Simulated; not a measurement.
## 5 trial structures of InAs

5 cells of InAs were relaxed with r2SCAN. The cells were built from prototypes, so some may not be known phases; spin polarisation is off.

4H polytype:
```cif
data_structure
_symmetry_space_group_name_H-M 'P6_3mc'
_symmetry_Int_Tables_number 186
_cell_length_a 4.3154
_cell_length_b 4.3154
_cell_length_c 14.1319
_cell_angle_alpha 90.000
_cell_angle_beta 90.000
_cell_angle_gamma 120.000
_cell_volume 227.92
loop_
_atom_site_label
_atom_site_type_symbol
_atom_site_symmetry_multiplicity
_atom_site_Wyckoff_symbol
_atom_site_fract_x
_atom_site_fract_y
_atom_site_fract_z
_atom_site_occupancy
In1 In 2 a 0.00000 0.00000 0.00014 1
In2 In 2 b 0.33333 0.66667 0.24998 1
As1 As 2 a 0.00000 0.00000 0.18716 1
As2 As 2 b 0.33333 0.66667 0.43772 1
```

CsCl type:
```cif
data_structure
_symmetry_space_group_name_H-M 'Pm-3m'
_symmetry_Int_Tables_number 221
_cell_length_a 3.5365
_cell_length_b 3.5365
_cell_length_c 3.5365
_cell_angle_alpha 90.000
_cell_angle_beta 90.000
_cell_angle_gamma 90.000
_cell_volume 44.23
loop_
_atom_site_label
_atom_site_type_symbol
_atom_site_symmetry_multiplicity
_atom_site_Wyckoff_symbol
_atom_site_fract_x
_atom_site_fract_y
_atom_site_fract_z
_atom_site_occupancy
In1 In 1 a 0.00000 0.00000 0.00000 1
As1 As 1 b 0.50000 0.50000 0.50000 1
```

h-MgO type:
```cif
data_structure
_symmetry_space_group_name_H-M 'P6_3/mmc'
_symmetry_Int_Tables_number 194
_cell_length_a 4.6076
_cell_length_b 4.6076
_cell_length_c 5.9962
_cell_angle_alpha 90.000
_cell_angle_beta 90.000
_cell_angle_gamma 120.000
_cell_volume 110.25
loop_
_atom_site_label
_atom_site_type_symbol
_atom_site_symmetry_multiplicity
_atom_site_Wyckoff_symbol
_atom_site_fract_x
_atom_site_fract_y
_atom_site_fract_z
_atom_site_occupancy
In1 In 2 c 0.33333 0.66667 0.25000 1
As1 As 2 d 0.66667 0.33333 0.25000 1
```

rocksalt:
```cif
data_structure
_symmetry_space_group_name_H-M 'Fm-3m'
_symmetry_Int_Tables_number 225
_cell_length_a 5.6829
_cell_length_b 5.6829
_cell_length_c 5.6829
_cell_angle_alpha 90.000
_cell_angle_beta 90.000
_cell_angle_gamma 90.000
_cell_volume 183.53
loop_
_atom_site_label
_atom_site_type_symbol
_atom_site_symmetry_multiplicity
_atom_site_Wyckoff_symbol
_atom_site_fract_x
_atom_site_fract_y
_atom_site_fract_z
_atom_site_occupancy
In1 In 4 a 0.00000 0.00000 0.00000 1
As1 As 4 b 0.50000 0.00000 0.00000 1
```

zincblende:
```cif
data_structure
_symmetry_space_group_name_H-M 'F-43m'
_symmetry_Int_Tables_number 216
_cell_length_a 6.1092
_cell_length_b 6.1092
_cell_length_c 6.1092
_cell_angle_alpha 90.000
_cell_angle_beta 90.000
_cell_angle_gamma 90.000
_cell_volume 228.01
loop_
_atom_site_label
_atom_site_type_symbol
_atom_site_symmetry_multiplicity
_atom_site_Wyckoff_symbol
_atom_site_fract_x
_atom_site_fract_y
_atom_site_fract_z
_atom_site_occupancy
In1 In 4 a 0.00000 0.00000 0.00000 1
As1 As 4 d 0.25000 0.25000 0.75000 1
```

Energies are counted from the lowest cell, each relaxed with the functional named (k spacing about 0.3 1/Å); gaps are on the r2SCAN cells (d direct, i indirect).

| structure | space group | volume (Å³/atom) | E, r2SCAN (meV/atom) | E, PBE (meV/atom) | gap, PBE (eV) | gap, r2SCAN (eV) |
| --- | --- | --- | --- | --- | --- | --- |
| 4H polytype | P6_3mc | 28.49 | 2 | 0 | 0 | 0.11 d (Γ) |
| CsCl type | Pm-3m | 22.12 | 602 | 423 | none (overlap 3.00) | none (overlap 2.97) |
| h-MgO type | P6_3/mmc | 27.56 | 269 | 220 | none (overlap 1.09) | none (overlap 0.91) |
| rocksalt | Fm-3m | 22.94 | 244 | 194 | none (overlap 2.72) | none (overlap 2.81) |
| zincblende | F-43m | 28.50 | 0 | 0 | 0 | 0.08 d (Γ) |

With r2SCAN the two lowest, zincblende and 4H polytype, differ by 2 meV an atom, less than the 10 meV that these k meshes can be trusted to. Other structures, not computed here, could lie lower. With PBE the lowest cells aren't resolved.

Against zincblende (r2SCAN gap 0.08 eV): 4H polytype +0.03 eV at 0.0 % volume.

No spin-orbit coupling is included; it can move band edges with weight on the heavy atoms by tenths of an eV.

Overlapping bands make a metal at that level, for which these meshes are coarse; small forces, stresses and energy differences are uncertain.

Wall time of the runs with 2 to 8 atoms in the input: PBE band structure (5 runs), 2.3 to 38 s each; r2SCAN single point (5 runs), 2.9 to 43 s each; PBE relaxation (5 runs), 3 to 33 s each; r2SCAN relaxation (5 runs), 6.6 s to 1.7 min each. They ran on 2 to 4 threads of various AMD EPYC and Arm Neoverse processors (where recorded). This isn't a like-for-like benchmark. Some hosts were shared, so the times are rough. The program was a development build.
